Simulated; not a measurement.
Level of theory: DFT PBE, scalar-relativistic, plane waves, PAW. Settings: cutoff 420 eV, Γ-centred meshes spaced at most about 0.3 Å⁻¹, and about 0.25 Å⁻¹ or finer for metals (2π included), Gaussian smearing. No spin polarisation.

Temperature and zero-point effects are left out.

Two forms of SnTeO4 were relaxed alike.

A.

```
CELL_PARAMETERS angstrom
-2.54086 2.54086 2.86737
2.54086 -2.54086 2.86737
2.54086 2.54086 -2.86737
ATOMIC_POSITIONS crystal
Sn 0.00000 0.00000 0.00000
Te 0.50000 0.50000 0.00000
O 0.95369 0.45369 0.90738
O 0.54631 0.04631 0.09262
O 0.04631 0.95369 0.50000
O 0.45369 0.54631 0.50000
```

B.

```
CELL_PARAMETERS angstrom
3.18985 0.00000 0.00000
0.00000 3.18985 0.00000
0.00000 0.00000 6.66439
ATOMIC_POSITIONS crystal
Sn 0.50000 0.50000 0.50000
Te 0.00000 0.00000 0.00000
O 0.50000 0.50000 0.17047
O 0.00000 0.00000 0.66505
O 0.00000 0.00000 0.33495
O 0.50000 0.50000 0.82952
```

**Question.** Which form is favoured at zero pressure, and by what margin per atom?

**Answer.** A is lower, by 238 meV/atom. A has space group I422 (No. 97), 12.3 Å³/atom and no gap on its mesh; B has space group P4/mmm (No. 123), 11.3 Å³/atom and no gap. Counting O atoms around Sn and Te (those within 1.25 times the shortest such distance or 1.15 times the sum of covalent radii; a plus sign parts nearer from farther groups), A has Sn 8, Te 8 and B has Sn 2+8, Te 2+8. The lower one is the more open, so pressure narrows the difference. In A, Sn is surrounded by 8 O at 2.32 Å and 2 Te at 2.87 Å; Te is surrounded by 8 O at 2.32 Å and 2 Sn at 2.87 Å; O has 2 Te at 2.32 Å, 2 Sn at 2.32 Å, 4 O at 2.58 Å and 3 O at 2.93–2.94 Å. In B, around Sn lie 2 O at 2.20 Å and 8 O at 2.51 Å; Te is surrounded by 2 O at 2.23 Å and 8 O at 2.53 Å; O on its first site is surrounded by 1 Sn at 2.20 Å, 1 O at 2.27 Å, 4 O at 2.51 Å and 4 Te at 2.53 Å; 1 more site not described. Both come from invented guesses. The lowest form computed isn't among them: it has space group P2_1 (No. 4), 15.7 Å³/atom and lies 0.74 eV/atom below the best shown.

These runs have no spin–orbit coupling, which can matter for Te. The zero gap of P4/mmm may come from the functional, which often closes small gaps. Cells relaxed within their symmetry can be saddle points. Some types were kept out of the candidates beforehand, so the set may lack a known form.
